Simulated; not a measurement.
Computed with DFT PBE, scalar-relativistic, plane waves, PAW. All cells share a 420 eV cutoff and Γ-centred k meshes spaced at most about 0.3 Å⁻¹ (about 0.25 or finer for metals, 2π included). No spin polarisation in the final relaxations.

All energies are static (0 K, no zero-point motion).

Two relaxed structures of ScAl2:

A.

Space group Cmcm (No. 63). a = 10.329 Å, b = 4.781 Å, c = 4.556 Å, α = 90.00°, β = 90.00°, γ = 90.00°
| atom | site | symmetry | x | y | z |
| --- | --- | --- | --- | --- | --- |
| Sc | 4c | m2m | 0.0000 | 0.2712 | 0.2500 |
| Al | 8g | ..m | 0.8170 | 0.8193 | 0.2500 |

B.

Space group Cmcm (No. 63). a = 4.118 Å, b = 13.347 Å, c = 4.057 Å, α = 90.00°, β = 90.00°, γ = 90.00°
| atom | site | symmetry | x | y | z |
| --- | --- | --- | --- | --- | --- |
| Sc | 4c | m2m | 0.0000 | 0.4128 | 0.7500 |
| Al | 4c | m2m | 0.5000 | 0.2542 | 0.7500 |
| Al | 4c | m2m | 0.0000 | 0.0879 | 0.7500 |

Question: Which would you expect to be lower, and how large is the difference?

Answer: B is lower, by 64 meV/atom. A has space group Cmcm (No. 63), 18.7 Å³/atom and no gap on its mesh; B has Sc and Al ordered on fcc sites, space group Cmcm (No. 63), 18.6 Å³/atom and no gap. Counting all near atoms (those within 1.25 times the shortest distance at each site), A has Sc 14, Al 11 and B has Sc 12, Al 12. Both come from invented guesses.

Cells relaxed within their symmetry can be saddle points.

B is favoured by 64 meV/atom, a clear preference for two metallic arrangements of the same composition. Packing density hardly separates them, since the volumes are nearly equal, and the higher Sc count in A brings no energetic advantage. The difference more likely lies in how the elements are distributed. A gathers Sc into layers of its own, separated by double layers of Al, whereas B places Sc and Al together in mixed layers, stacked in pairs with single pure Al layers between the pairs, leaving fewer close Sc–Sc contacts. Sc is the more electropositive metal, and its d states hybridise with Al s and p states, so dispersing Sc among Al probably accounts for much of B's advantage, though the energies alone cannot separate this from the strain in each framework.

The ordering does not make B the ground state. ScAl2 is known to crystallise in the cubic MgCu2-type structure, where the larger Sc atoms and a network of Al tetrahedra pack efficiently, and that competitor is not among the two cells compared.

Time and hardware: of two of the runs behind this (PBE cell relaxation; inputs of 6 atoms), the shorter took 4.9 min of wall time and the longer 6.6 min, on one thread of Intel Xeon at 2.5 GHz (Skylake/Cascade Lake). Launch command: `dft run input.yaml --threads 1 --pin off --max-ram 2560MiB --backend cpu --events-out ev --progress --plain --runs-dir out`. The hosts were shared, and the program was a development build.
